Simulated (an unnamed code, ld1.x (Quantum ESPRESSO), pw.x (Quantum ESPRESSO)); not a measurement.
What a changed setting does to a pw.x run (fcc Si)

Potential: norm-conserving Troullier–Martins (Kleinman–Bylander form), ld1.x (Quantum ESPRESSO) 7.5, PBE; core [Ne], reference 3s2 3p0; waves: 3p (bound, empty): rc 1.60 bohr; 3d channel at 0.05 Ry: rc 1.70 bohr; 3s (bound): rc 1.55 bohr; local part: the s channel; core correction: none.

The reference run (k-mesh 15³, cutoffs 50/200 Ry, Fermi–Dirac 0.01 Ry, mixing_beta 0.4, conv_thr 1e-9, no spin) gives 0.99 GPa at 14.425 Å³/atom, where all-electron LAPW gives 0.32 GPa. This run, with its own iteration cap, changes degauss to 0, a wrong or extreme entry chosen on purpose.

```
&control
  calculation='scf', prefix='x', pseudo_dir='./', outdir='./tmp', tstress=.true., disk_io='none'
/
&system
  ibrav=0, nat=1, ntyp=1, ecutwfc=50, ecutrho=200, nbnd=9,
  occupations='smearing', smearing='fd', degauss=0
/
&electrons
  conv_thr=1e-09, mixing_beta=0.4, electron_maxstep=70
/
ATOMIC_SPECIES
Si 1.0 Si.UPF
CELL_PARAMETERS angstrom
  0.00000000 1.93209559 1.93209559
  1.93209559 0.00000000 1.93209559
  1.93209559 1.93209559 0.00000000
ATOMIC_POSITIONS crystal
Si 0.0000 0.0000 0.0000
K_POINTS automatic
15 15 15 0 0 0
```

```bash
pw.x < Si.scf.in > Si.scf.out
```

Task: How does the run end?

Result: It stops with "set_occupations: smearing requires a value for gaussian broadening (degauss)".

```
Error in routine  set_occupations (1):
      smearing requires a value for gaussian broadening (degauss)
```

Time and hardware: one of the runs behind this took 1 s (wall time) on one thread of Arm Neoverse V1. The host was shared with other jobs.
